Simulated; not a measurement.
# TiO2: the cost of one run

Method: DFT r2SCAN, scalar-relativistic, plane waves, PAW.

## 1. The system as given

It takes space group Pmma (No. 51, orthorhombic). The conventional cell has a = 6.497 Å, b = 2.959 Å, c = 28.279 Å, α = 90.00°, β = 90.00°, γ = 90.00°. O (site symmetry mm2) is surrounded by 2 Ti at 1.95 Å. Ti (site symmetry mm2) has 5 O at 1.95 to 1.98 Å as nearest neighbours. Around Ti (site symmetry mm2) lie 6 O at 1.95 to 1.98 Å. O (site symmetry m) has 3 Ti at 1.95 to 1.98 Å as nearest neighbours. O (site symmetry mm2) has 3 Ti at 1.95 to 1.98 Å as nearest neighbours. Only part of the 10 independent sites is listed.

Structure file:

```xyz
24
Lattice="2.9590 0.0000 0.0000 0.0000 6.4969 0.0000 0.0000 0.0000 28.2791" Properties=species:S:1:pos:R:3 pbc="T T T"
O     0.0000    3.2484    8.0000
Ti    0.0000    0.0000    9.2669
Ti    1.4795    3.2484    9.2669
O     1.4795    1.2669    9.2669
O     1.4795    5.2300    9.2669
O     0.0000    3.2484   10.5338
O     0.0000    6.4969   11.2484
Ti    1.4795    6.4969   12.5153
O     1.4795    4.5153   12.5153
O     1.4795    1.9816   12.5153
Ti    0.0000    3.2484   12.5153
O     0.0000    6.4969   13.7822
O     0.0000    3.2484   14.4969
Ti    0.0000    0.0000   15.7638
Ti    1.4795    3.2484   15.7638
O     1.4795    1.2669   15.7638
O     1.4795    5.2300   15.7638
O     0.0000    3.2484   17.0307
O     0.0000    6.4969   17.7453
Ti    1.4795    6.4969   19.0122
O     1.4795    4.5153   19.0122
O     1.4795    1.9816   19.0122
Ti    0.0000    3.2484   19.0122
O     0.0000    6.4969   20.2791
```

## 2. Relaxing the atoms: Ti8O16 slab, no spin

input.yaml

```yaml
crystal:
  lattice:
    - [2.959, 0.0, 0.0]
    - [0.0, 6.4968971055, 0.0]
    - [0.0, 0.0, 28.2791355295]
  atoms:
    - { symbol: O, position: [0.0, 0.5, 0.282894079] }
    - { symbol: Ti, position: [0.0, 0.0, 0.3276937135] }
    - { symbol: Ti, position: [0.5, 0.5, 0.3276937135] }
    - { symbol: O, position: [0.5, 0.195, 0.3276937135] }
    - { symbol: O, position: [0.5, 0.805, 0.3276937135] }
    - { symbol: O, position: [0.0, 0.5, 0.372493348] }
    - { symbol: O, position: [0.0, 1.0, 0.3977649367] }
    - { symbol: Ti, position: [0.5, 1.0, 0.4425645712] }
    - { symbol: O, position: [0.5, 0.695, 0.4425645712] }
    - { symbol: O, position: [0.5, 0.305, 0.4425645712] }
    - { symbol: Ti, position: [0.0, 0.5, 0.4425645712] }
    - { symbol: O, position: [0.0, 1.0, 0.4873642057] }
    - { symbol: O, position: [0.0, 0.5, 0.5126357943] }
    - { symbol: Ti, position: [0.0, 0.0, 0.5574354288] }
    - { symbol: Ti, position: [0.5, 0.5, 0.5574354288] }
    - { symbol: O, position: [0.5, 0.195, 0.5574354288] }
    - { symbol: O, position: [0.5, 0.805, 0.5574354288] }
    - { symbol: O, position: [0.0, 0.5, 0.6022350633] }
    - { symbol: O, position: [0.0, 1.0, 0.627506652] }
    - { symbol: Ti, position: [0.5, 1.0, 0.6723062865] }
    - { symbol: O, position: [0.5, 0.695, 0.6723062865] }
    - { symbol: O, position: [0.5, 0.305, 0.6723062865] }
    - { symbol: Ti, position: [0.0, 0.5, 0.6723062865] }
    - { symbol: O, position: [0.0, 1.0, 0.717105921] }
scf:
  occupations: { method: gaussian, width: 0.02 }
output:
  forces: true
hamiltonian:
  xc: r2scan
kpoints:
  mp_grid: { grid: [6, 3, 1] }
efield:
  axis: 3
  dipole_correction: true
relax:
  f_tol: 0.01
  max_steps: 80
  constraints: [{ sites: [0, 1, 2, 3, 4, 5, 6, 7, 8, 9, 10] }]
```

The run is started by

```bash
$ dft run input.yaml --threads 8 --pin off --max-ram 15360MiB --backend cpu --events-out ev --progress --plain --runs-dir out
```

**Question.** How long does this run take on 8 threads of Arm Neoverse V1, shared host, and how much memory does it need?

About 2.1 min, with a peak of 3.7 GiB.
